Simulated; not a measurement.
# LaBi (rocksalt): zero-pressure volume and bulk modulus with rPW86-PBE + rVV10

One table from this session's results is given with a row withheld; the runs are named, their logs left out.

Method: DFT rPW86-PBE + rVV10, scalar-relativistic, plane waves, PAW.

1 further run of the same task is left out (it didn't finish).

### The system as given

Symmetry: Fm-3m, No. 225, cubic system. Conventional cell: a = 6.565 Å, b = 6.565 Å, c = 6.565 Å, α = 90.00°, β = 90.00°, γ = 90.00°. La (site symmetry m-3m) has 6 Bi at 3.28 Å as nearest neighbours. Around Bi (site symmetry m-3m) lie 6 La at 3.28 Å.

Coordinates:

```xyz
2
Lattice="0.0000 3.2825 3.2825 3.2825 0.0000 3.2825 3.2825 3.2825 0.0000" Properties=species:S:1:pos:R:3 pbc="T T T"
La    3.2825    3.2825    3.2825
Bi    0.0000    0.0000    0.0000
```

At PBE, an earlier run found 2.24 GPa for this cell of 35.368 Å³/atom (8×8×8 mesh), metallic.

The first run:

input.yaml

```yaml
crystal:
  lattice:
    - [0.0, 3.2824999531, 3.2824999531]
    - [3.2824999531, 0.0, 3.2824999531]
    - [3.2824999531, 3.2824999531, 0.0]
  atoms:
    - { symbol: La, position: [0.5, 0.5, 0.5] }
    - { symbol: Bi, position: [0.0, 0.0, 0.0] }
basis:
  ecutwfc: 420
  ecutrho_ratio: 4
kpoints:
  mp_grid: { grid: [8, 8, 8] }
hamiltonian:
  xc: { exchange: rpw86, correlation: pbe }
  dispersion: rvv10
scf:
  occupations: { method: gaussian, width: 0.05 }
output:
  forces: true
  stress: true
  eigenvalues: true
```

The run is started by

```sh
dft run input.yaml --threads 4 --pin off --max-ram 6144MiB --backend cpu --events-out ev --progress --plain --runs-dir out
```

Steps of the session up to this table: At the given cell; Stepping to 36.119 Å³/atom; Stepping to 37.522 Å³/atom; Volume × 0.98 of the new zero; Volume × 1.02 of the new zero; Volume × 0.96 of the new zero; Volume × 1.04 of the new zero.

One table of the session follows, with a row left open; its other results are not shown here.

It belongs to the step «Energy and pressure against volume». 

```
volume (Å³/atom)  energy (meV/atom)  pressure (GPa)
          36.021               9.49            2.11
          36.771                  ?               ?
          37.522               0.00           -0.02
          38.272               2.20           -0.93
          39.023               8.46           -1.75
```

Estimate the missing values for volume (Å³/atom) = 36.771.

Worked estimate for «energy (meV/atom)». A straight line through the neighbours (36.021, 9.49) and (37.522, 0.00) gives 9.49 + (0.00 − 9.49) × (36.771 − 36.021) / (37.522 − 36.021) = 4.75; a parabola fitted to 3 rows on both sides gives 2.43.

The run gave: energy (meV/atom): 2.28; pressure (GPa): 0.99. In «energy (meV/atom)» the line misses by +2.47 and the parabola by +0.15.

Run times: 8 of the runs behind this (inputs of 2 atoms) took 0.67 to 1.1 s of wall time each (median 1 s), on 4 threads of Arm Neoverse V2. Among them: PBE single point, 0.67 s. The hosts were shared with other jobs. The program was a development build.
